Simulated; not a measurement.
Theory: DFT PBE, scalar-relativistic, plane waves, PAW. All cells share a 420 eV cutoff and Γ-centred k meshes spaced at most about 0.3 Å⁻¹ (about 0.25 or finer for metals, 2π included). No spin polarisation.

Each guess is relaxed in cell and atoms at zero pressure, on a coarse mesh first where it starts far from rest and then on a converged one. The steps can't lower the symmetry of the start, but it can rise. Energies are static (0 K, no zero-point motion).

Two unrelaxed guesses for Sc2GaP3:

A.

```xyz
6
Lattice="3.2793 0.0000 0.0000 0.0000 3.2793 0.0000 0.0000 0.0000 10.0512" Properties=species:S:1:pos:R:3 pbc="T T T"
Sc    0.0000    0.0000    3.4102
Sc    0.0000    0.0000    6.6410
Ga    0.0000    0.0000    0.0000
P     1.6397    1.6397    1.8266
P     1.6397    1.6397    5.0256
P     1.6397    1.6397    8.2246
```

B.

```xyz
6
Lattice="4.4681 0.0000 0.0000 -2.2341 3.8695 0.0000 0.0000 0.0000 7.0856" Properties=species:S:1:pos:R:3 pbc="T T T"
Sc    0.0000    0.0000    5.0155
Sc    0.0000    0.0000    2.0701
Ga    0.0000    0.0000    0.0000
P     2.2341    0.0000    3.5428
P    -1.1170    1.9348    3.5428
P     1.1170    1.9348    3.5428
```

Question: Which guess leads to the lower structure, and by how much?

Answer: A ends lower, by 0.79 eV/atom. A: P4/mmm at 18.0 Å³/atom → P4/mmm at 17.8 Å³/atom; B: P6/mmm at 20.4 Å³/atom → P6/mmm at 28.4 Å³/atom. Counting P atoms around Ga and Sc (those within 1.25 times the shortest such distance or 1.15 times the sum of covalent radii; a plus sign parts nearer from farther groups; the shortest distance is added where it is long for a bond), the end of A has Sc 4+4, Ga 8 from 3.1 Å and the end of B has Sc 6, Ga 12+12 from 4.9 Å. The end of B holds P–P nets (shortest 2.39 Å); in the end of A the shortest P–P distance is 2.53 Å, near bonding range too. End of A. Conventional cell: a = 3.515 Å, c = 8.654 Å. Sc is surrounded by 4 P at 2.68 Å, 1 Ga at 2.80 Å, 4 P at 2.92 Å, 1 Sc at 3.06 Å and 4 Sc at 3.52 Å; Ga is surrounded by 2 Sc at 2.80 Å, 8 P at 3.07 Å and 4 Ga at 3.52 Å; P on a site of symmetry 4mm is surrounded by 1 P at 2.53 Å, 4 Sc at 2.68 Å and 4 Ga at 3.07 Å; 1 more site not described. End of B. Conventional cell: a = 4.776 Å, c = 8.632 Å. Sc is surrounded by 6 P at 2.81 Å, 1 Ga at 2.84 Å and 1 Sc at 2.95 Å; Ga is surrounded by 2 Sc at 2.84 Å; P is surrounded by 4 P at 2.39 Å and 4 Sc at 2.81 Å.

Ends held by symmetry can be saddle points. Neither end is the lowest form computed: that has space group P-4m2 (No. 115) and lies 96 meV/atom below the better end. Some structure types and database cells were kept out of the candidates from the start, so a known form may be missing.
